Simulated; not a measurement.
## TiInS₃: competing structures

These are results of DFT PBE, scalar-relativistic, plane waves, PAW, not measurements. All cells share a 420 eV cutoff and Γ-centred k meshes spaced at most about 0.3 Å⁻¹ (about 0.25 or finer for metals, 2π included). Spin is collinear in cells that carry moments; the others ran without spin or lost their moments.

Formation energies are uncorrected and refer to the elements' standard structures at the same level.

These are static total energies at zero pressure. Only the structures computed here compete, so a lower one can exist. Weakly bound directions are ill-defined at this level, which has no dispersion term (P4mm), and this can change margins and order among such cells. In Pm-3m at 21.8 Å³/atom, P4/mmm an odd number of electrons in the primitive cell allows no gap without spin; a larger cell or a magnetic state could open one. The reference form of S is held partly by dispersion forces, which this level lacks. Another magnetic order may lie lower.

Invented guesses were relaxed alike, and ends that match in structure, energy and magnetic state were merged. ΔE counts from the first row. Coordination counts S atoms around In and Ti (those within 1.25 times the shortest such distance or 1.15 times the sum of covalent radii, 1.27 where that leaves under three; the shortest distance is added where it exceeds 1.18 times the sum of covalent radii). The ends were matched against large subsets of the Crystallography Open Database and the Materials Project, so a missing match doesn't prove that a structure is unreported.

```csv
#,reached from,type and space group,atoms,Å³/atom,coordination,ΔE (meV/atom),gap on mesh (eV),moments,in databases
1,SrTiO3 type (Pm-3m),"cubic perovskite, Pm-3m (No. 221)",5,21.8,"Ti 6, In 12 from 3.4 Å",0,0.00,none,no match
2,RbNbO3 type (P4mm),P4mm (No. 99),5,24.3,"Ti 4, In 5",165,0.00,"parallel, 0.8 μB",no match
3,random cell,P4/mmm (No. 123),5,23.0,"Ti 4, In 2",693,0.00,none,no match
4,Ti3TlC type (Pm-3m),"cubic perovskite, Pm-3m (No. 221)",5,24.2,"Ti 12 from 3.5 Å, In 6",991,0.00,"parallel, 1.8 μB, with smaller opposite ones on S",no match
5,random cell,P6/mmm (No. 191),5,29.2,"Ti 12 from 3.9 Å, In 6",1665,0.00,"parallel, 1.6 μB",no match
```

The lowest: Space group Pm-3m (No. 221), cubic, a = 4.777 Å. Ti is surrounded by 6 S at 2.39 Å; around In lie 12 S at 3.38 Å; S is surrounded by 2 Ti at 2.39 Å, 4 In at 3.38 Å and 8 S at 3.38 Å. Its energy over the elements is −0.64 eV/atom. It lies below the elements, which doesn't yet make it stable against other compounds or structures. An observed structure of this formula, if there is one, may be missing.

```
CELL_PARAMETERS angstrom
4.77691 0.00000 0.00000
0.00000 4.77691 0.00000
0.00000 0.00000 4.77691
ATOMIC_POSITIONS crystal
Ti 0.50000 0.50000 0.50000
In 0.00000 0.00000 0.00000
S 0.50000 0.00000 0.50000
S 0.50000 0.50000 0.00000
S 0.00000 0.50000 0.50000
```

The second: Space group P4mm (No. 99), tetragonal, a = 4.375 Å, c = 6.350 Å. Ti is surrounded by 4 S at 2.50 Å; around In lie 1 S at 2.40 Å and 4 S at 2.59 Å; S on a site of symmetry 4mm is surrounded by 1 In at 2.40 Å; S on a site of symmetry 2mm is surrounded by 2 Ti at 2.50 Å and 2 In at 2.59 Å. Counting S atoms around In and Ti, the first has Ti 6, In 12 from 3.4 Å and the second has Ti 4, In 5. Cells relaxed within their symmetry can be saddle points. Some structure types and database cells were kept out of the candidates from the start, so a known form may be missing.
